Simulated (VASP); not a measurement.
# BeTe, bands with their orbital characters: which settings are enough?

BeTe, F-43m (no. 216), 2 atoms in the cell. PBE, projected bands; PAW potentials Te, Be (PBE set). VASP 6.6.1.

Wanted: smallest gap over path and mesh within 0.01 eV; orbital make-up of the valence top within 0.02; orbital make-up of the conduction bottom within 0.02.

POSCAR:
```
BeTe
1.0
    0.0000000000      2.7700000000      2.7700000000
    2.7700000000      0.0000000000      2.7700000000
    2.7700000000      2.7700000000      0.0000000000
Te Be
1 1
Direct
    0.7500000000      0.7500000000      0.7500000000
    0.0000000000      0.0000000000      0.0000000000
```

The series start from Cutoff ENCUT (eV): 500; k mesh: 6 × 6 × 6; PREC: Accurate; Solver at the extra k points: default. Each series keeps the choices made before it, and each single choice may use up half of a tolerance.

## Cutoff ENCUT (eV)

| Cutoff ENCUT (eV) | Smallest gap over path and mesh (eV) | Orbital make-up of the valence top, largest deviation | Orbital make-up of the conduction bottom, largest deviation | Time (s) |
|---|---|---|---|---|
| 250 | 1.846 | 0.001 | 0.004 | 3.7 |
| 300 | 1.846 | 0.002 | 0.000 | 5.2 |
| 350 | 1.846 | 0.000 | 0.000 | 5.4 |
| 400 | 1.846 | 0.001 | 0.000 | 8.1 |
| 500 | 1.846 | 0.001 | 0.000 | 10 |
| 600 | 1.846 | 0.001 | 0.000 | 10 |
| 750 (reference) | 1.846 | 0.000 | 0.000 | 17 |

Chosen: 250, the loosest value from which every tighter one stays within half of the tolerance.

## k mesh

| k mesh | Smallest gap over path and mesh (eV) | Orbital make-up of the valence top, largest deviation | Orbital make-up of the conduction bottom, largest deviation | Time (s) |
|---|---|---|---|---|
| 3 × 3 × 3 | 1.817 | 0.003 | 0.003 | 3.1 |
| 4 × 4 × 4 | 1.838 | 0.001 | 0.000 | 3.2 |
| 5 × 5 × 5 | 1.844 | 0.001 | 0.000 | 3.2 |
| 6 × 6 × 6 | 1.846 | 0.001 | 0.000 | 3.7 |
| 8 × 8 × 8 | 1.846 | 0.001 | 0.000 | 3.9 |
| 9 × 9 × 9 | 1.847 | 0.000 | 0.000 | 4.1 |
| 12 × 12 × 12 (reference) | 1.846 | 0.000 | 0.000 | 5.2 |

Chosen: 5 × 5 × 5.

## PREC

| PREC | Smallest gap over path and mesh (eV) | Orbital make-up of the valence top, largest deviation | Orbital make-up of the conduction bottom, largest deviation | Time (s) |
|---|---|---|---|---|
| Accurate | 1.844 | 0.000 | 0.000 | 3.2 |
| Normal | 1.844 | 0.000 | 0.000 | 2.2 |
| Single | 1.844 | 0.000 | 0.000 | 3.0 |

Chosen: Accurate; Normal would be accurate enough too and is faster here.

## Solver at the extra k points

| Solver at the extra k points | Smallest gap over path and mesh (eV) | Orbital make-up of the valence top, largest deviation | Orbital make-up of the conduction bottom, largest deviation | Time (s) |
|---|---|---|---|---|
| default | 1.844 | 0.000 | 0.000 | 3.2 |
| KPOINTS_OPT_MODE 2 | 1.844 | 0.000 | 0.000 | 9.3 |
| KPOINTS_OPT_NKBATCH 48 | 1.844 | 0.000 | 0.000 | 3.3 |
| KPOINTS_OPT_NKBATCH 4 | 1.844 | 0.000 | 0.000 | 3.1 |

Chosen: default; no other choice that stays within half of the tolerance saves 30 % of the time.

## All choices together

| Input | Smallest gap over path and mesh (eV) | Orbital make-up of the valence top, largest deviation | Orbital make-up of the conduction bottom, largest deviation | Time (s) |
|---|---|---|---|---|
| program defaults, k points 0.5 per Å apart (naive) | 1.835 | 0.003 | 0.004 | 1.6 |
| chosen settings | 1.844 | 0.002 | 0.004 | 3.2 |
| reference settings throughout | 1.847 | 0.000 | 0.000 | 27 |

The tolerance is met.

## The input

INCAR:
```
PREC = Accurate ; ENCUT = 250
EDIFF = 1E-6 ; ISMEAR = 0
SIGMA = 0.02 ; LASPH = True
LREAL = False ; ALGO = Normal
NELM = 120 ; LWAVE = False
LCHARG = False ; NBANDS = 11
KPAR = 2 ; GGA = PE
LORBIT = 11
```

KPOINTS:
```
Automatic mesh
0
Gamma
  5 5 5
  0 0 0
```

KPOINTS_OPT:
```
path GXWKGLUWLK,UX
10
line-mode
reciprocal
 0.0000000000  0.0000000000  0.0000000000  G
 0.5000000000  0.0000000000  0.5000000000  X

 0.5000000000  0.0000000000  0.5000000000  X
 0.5000000000  0.2500000000  0.7500000000  W

 0.5000000000  0.2500000000  0.7500000000  W
 0.3750000000  0.3750000000  0.7500000000  K

 0.3750000000  0.3750000000  0.7500000000  K
 0.0000000000  0.0000000000  0.0000000000  G

 0.0000000000  0.0000000000  0.0000000000  G
 0.5000000000  0.5000000000  0.5000000000  L

 0.5000000000  0.5000000000  0.5000000000  L
 0.6250000000  0.2500000000  0.6250000000  U

 0.6250000000  0.2500000000  0.6250000000  U
 0.5000000000  0.2500000000  0.7500000000  W

 0.5000000000  0.2500000000  0.7500000000  W
 0.5000000000  0.5000000000  0.5000000000  L

 0.5000000000  0.5000000000  0.5000000000  L
 0.3750000000  0.3750000000  0.7500000000  K

 0.6250000000  0.2500000000  0.6250000000  U
 0.5000000000  0.0000000000  0.5000000000  X
```

Commands:
```
cat potpaw_PBE.64/Te/POTCAR potpaw_PBE.64/Be/POTCAR > POTCAR
mpirun -np 2 vasp_std > vasp.out
```

Limits: spin-orbit coupling is left out, which changes bands, gaps and masses where heavy elements take part.

The chosen input took VASP 6.6.1 3.2 s on 2 cores (AMD EPYC 9R45 (Zen 5)), a shared host.

## An input that fails: projection on spheres without radii

It ends without the result that was asked for.

Changes against the starting input:
```
- LORBIT = 11
+ LORBIT = 1
```
